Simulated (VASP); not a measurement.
**A VASP 6.6.1 single-point calculation on Mg₂Ge**

INCAR

```
SIGMA = 0.02
NELM = 81
NBANDS = 16
IBRION = -1
ISIF = 2
LREAL = .FALSE.
NSW = 0
LWAVE = .FALSE.
ISMEAR = -1
ENCUT = 520
LASPH = .TRUE.
METAGGA = RTPSS
EDIFF = 1E-7
LCHARG = .FALSE.
PREC = Accurate
```

KPOINTS

```
KPOINTS created by Atomic Simulation Environment
0
Gamma
8 8 8
0 0 0
```

POSCAR

```
Ge Mg
 1.0000000000000000
     0.0000000000000000    3.1831012374999998    3.2149322498999999
     3.1831012374999998    0.0000000000000000    3.2149322498999999
     3.1831012374999998    3.1831012374999998    0.0000000000000000
 Ge  Mg
   1   2
Cartesian
  0.0000000000000000  0.0000000000000000  0.0000000000000000
  1.5915506187499999  1.5915506187499999  1.6074661249500000
  4.7746518562499993  4.7746518562499993  4.8223983748499997
```

The recommended PBE PAW datasets give the neutral cell 18 valence electrons.

Command

```
mpirun -np 1 vasp_std
```

OSZICAR

```
N       E                     dE             d eps       ncg     rms          rms(c)
DAV:   1     0.996326103357E+02    0.99633E+02   -0.10059E+04  1888   0.210E+03
DAV:   2     0.752493331507E+01   -0.92108E+02   -0.88222E+02  1960   0.459E+02
DAV:   3    -0.683590829927E+01   -0.14361E+02   -0.14192E+02  2544   0.114E+02
DAV:   4    -0.732616354424E+01   -0.49026E+00   -0.49015E+00  2336   0.230E+01
DAV:   5    -0.733555857474E+01   -0.93950E-02   -0.93947E-02  2672   0.359E+00    0.469E+00
DAV:   6    -0.552294409919E+01    0.18126E+01   -0.74743E+00  1888   0.348E+01    0.220E+00
DAV:   7    -0.550206061554E+01    0.20883E-01   -0.14565E-01  2576   0.276E+00    0.964E-01
DAV:   8    -0.550339032414E+01   -0.13297E-02   -0.37650E-02  2144   0.205E+00    0.223E-01
DAV:   9    -0.550189380503E+01    0.14965E-02   -0.46955E-03  2416   0.549E-01    0.741E-02
DAV:  10    -0.550214153812E+01   -0.24773E-03   -0.28092E-04  2216   0.166E-01    0.299E-02
DAV:  11    -0.550215273252E+01   -0.11194E-04   -0.55651E-05  2608   0.117E-01    0.101E-02
DAV:  12    -0.550216538057E+01   -0.12648E-04   -0.13203E-05  2120   0.284E-02    0.636E-03
DAV:  13    -0.550216097686E+01    0.44037E-05   -0.41491E-06  2264   0.174E-02    0.234E-03
DAV:  14    -0.550216082330E+01    0.15356E-06   -0.35814E-07  2232   0.641E-03    0.556E-04
DAV:  15    -0.550216097958E+01   -0.15629E-06   -0.34596E-08  1456   0.141E-03    0.739E-05
DAV:  16    -0.550216097094E+01    0.86429E-08   -0.29079E-09  1248   0.539E-04
   1 F= -.55021610E+01 E0= -.55020235E+01  d E =-.274922E-03
```

From OUTCAR

```
k-points           NKPTS =     59   k-points in BZ     NKDIM =     59   number of bands    NBANDS=     16

   NELECT =      18.0000    total number of electrons

   dimension x,y,z NGX =    36 NGY =   36 NGZ =   36
   dimension x,y,z NGXF=    72 NGYF=   72 NGZF=   72

  energy-cutoff  :      520.00
  volume of cell :       65.15
      direct lattice vectors                 reciprocal lattice vectors
     0.000000000  3.183101237  3.214932250    -0.157079515  0.157079515  0.155524273
     3.183101237  0.000000000  3.214932250     0.157079515 -0.157079515  0.155524273
     3.183101237  3.183101237  0.000000000     0.157079515  0.157079515 -0.155524273

 k-points in reciprocal lattice and weights: KPOINTS created by Atomic Simulation Env
   0.00000000  0.00000000  0.00000000       0.002
   0.12500000  0.00000000  0.00000000       0.016
   0.25000000  0.00000000  0.00000000       0.016
   0.37500000  0.00000000  0.00000000       0.016
   0.50000000  0.00000000  0.00000000       0.008
   0.12500000  0.12500000  0.00000000       0.004
   0.25000000  0.12500000  0.00000000       0.016
   0.37500000  0.12500000  0.00000000       0.016
   ...

 E-fermi :   3.4602

 k-point     1 :       0.0000    0.0000    0.0000
  band No.  band energies     occupation
      1     -20.5481      2.00000
      2     -20.5481      2.00000
      3     -20.5469      2.00000
      4     -20.5297      2.00000
      5     -20.5285      2.00000
      6      -6.3975      2.00000
      7       3.4111      1.84254
      8       3.4543      1.14744
      9       3.4544      1.14621
     10       4.5440      0.00000
     11       6.3935      0.00000
     12       6.3935      0.00000
     13       6.4542      0.00000
     14       9.5867      0.00000
     15       9.7184      0.00000
     16       9.9007      0.00000

 k-point     2 :       0.1250    0.0000    0.0000
  band No.  band energies     occupation
      1     -20.5473      2.00000
      2     -20.5471      2.00000
      3     -20.5457      2.00000
      4     -20.5290      2.00000
      5     -20.5274      2.00000
      6      -6.2671      2.00000
      7       2.1030      2.00000
      8       3.2716      1.99984
      9       3.3076      1.99903
     10       5.1830      0.00000
     11       6.6703      0.00000
     12       6.6962      0.00000
     13       6.8652      0.00000
     14       8.7631      0.00000
     15       8.8707      0.00000
     16      10.0123      0.00000

 k-point     3 :       0.2500    0.0000    0.0000
  band No.  band energies     occupation
      1     -20.5466      2.00000
      2     -20.5466      2.00000
      3     -20.5451      2.00000
      4     -20.5292      2.00000
      5     -20.5275      2.00000
      6      -5.9034      2.00000
      7       0.4386      2.00000
      8       2.9850      2.00000
      9       3.0358      2.00000
     10       4.9893      0.00000
     11       6.7932      0.00000
     12       6.8309      0.00000
     13       8.2303      0.00000
     14       8.7987      0.00000
     15       8.7995      0.00000
     16       9.4387      0.00000

 ...

  Total       -0.5985852     -0.5985852     -0.9502877      0.0000000      0.0000000      0.0000000
  in kB      -14.7208809    -14.7208809    -23.3702287      0.0000000      0.0000000      0.0000000
  external PRESSURE =     -17.6039968 kB  Pullay stress =       0.0000000 kB

 POSITION                                       TOTAL-FORCE (eV/Angst)
 -----------------------------------------------------------------------------------
      0.00000      0.00000      0.00000        -0.000000      0.000000     -0.000000
      1.59155      1.59155      1.60747        -0.000000     -0.000000      0.000000
      4.77465      4.77465      4.82240         0.000000      0.000000     -0.000000
 -----------------------------------------------------------------------------------
    total drift:                               -0.000000      0.000000     -0.000000

  FREE ENERGIE OF THE ION-ELECTRON SYSTEM (eV)
  ---------------------------------------------------
  free  energy   TOTEN  =        -5.5021609709 eV

  energy  without entropy=       -5.5018860492  energy(sigma->0) =       -5.50202351
```

It converged. Results: gap between bands v and c on the k mesh 0.01 eV; least direct gap on the k mesh 1.09 eV; pressure -1.8 GPa. Band v is the last that the valence electrons fill when counted band by band, and c is the next.

On sound settings PBE gives a gap of 0.12 eV on its mesh and a pressure of 0.7 GPa for the intended cell.

The run took about 3.1 min on one core of a shared host (Intel Xeon Platinum 8488C) and held 0.25 GiB at most.
